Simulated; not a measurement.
**Surface calculation: fcc Cu (110), 3 layers**

The slab is cut from the fcc crystal, the stable phase, as relaxed on PAW files (11.44 Å³/atom), with 16 Å of vacuum and a dipole correction:

```
CELL_PARAMETERS angstrom
2.52881 0.00000 0.00000
0.00000 3.57628 0.00000
0.00000 0.00000 18.52880
ATOMIC_POSITIONS crystal
Cu 0.00000 0.00000 0.43176
Cu 0.50000 0.50000 0.50000
Cu 0.00000 0.00000 0.56824
```

All numbers are r²SCAN results (scalar-relativistic) from the program, with a Γ-centred 13×9×1 k mesh, Fermi–Dirac smearing of 0.05 eV, no spin polarisation. Methods: LAPW: all electrons, basis error target 1 meV/atom; PAW: frozen-core files, cutoff 500 eV.

The bulk energy comes from a cell in the slab's orientation on a 13×9×13 mesh. The surface energy is (E(slab) − N·E(bulk))/2A at zero smearing, the mean of both faces; thin slabs carry quantum-size effects.

The PAW files were made under PBE.

Question: As cut, the LAPW slab lies 2.145 eV above 3 atoms of bulk. What surface energy is that?

Answer: Over two faces of 9.04 Å² it is 118.6 meV/Å², and times 16.02 J/m² per eV/Å² that gives γ = 1.900 J/m².

| method | γ as cut (J/m²) | γ relaxed (J/m²) | Φ as cut (eV) | Φ relaxed (eV) |
| --- | --- | --- | --- | --- |
| LAPW | 1.900 | 1.863 | 4.48 | 4.50 |
| PAW | 1.898 | 1.861 | 4.48 | 4.50 |

Question: How do the spacings between the planes relax?

Answer: From the bottom face up: d12 -5.6 % of 1.264 Å, d23 -5.6 % of 1.264 Å.

Question: What changes if the vacuum is set to 11 Å?

Answer: LAPW then gives: no gap, work function 4.50 eV; PAW: no gap, work function 4.50 eV. The program warns that the vacuum is too thin.

Question: What changes if the images along the normal are cut off in place of the dipole correction?

Answer: LAPW then gives: no gap, work function 4.50 eV; PAW: no gap, work function 4.50 eV.

Question: A 2p core hole is made on one atom of each kind in every 1×1 cell (PAW hole dataset, neutral cell, valence without spin). What does it cost by layer?

Answer: layer 1 942.36 eV, layer 2 942.64 eV. Shifts between layers mean more than the absolute values, and a whole layer of holes screens otherwise than one hole.

Question: In the relaxed 1×1 cell, replace the outer, then the middle Cu by Zn, which changes a whole layer. What shift does this Z+1 picture give?

Answer: E(outer) − E(middle) = -0.22 eV by LAPW and -0.22 eV by PAW; a positive value puts the surface line at higher binding energy.

Timing: 15 timed runs behind this (inputs of 2 to 3 atoms) needed 5.4 s to 4.4 min of wall time each (median 74 s), on one thread of Intel Xeon Platinum 8488C (Sapphire Rapids). Launch command: `dft run input.yaml --threads 1 --pin off --max-ram 3584MiB --backend cpu --events-out ev --progress --plain --runs-dir out`. The hosts were shared, so the times are rough. The program was a development build.
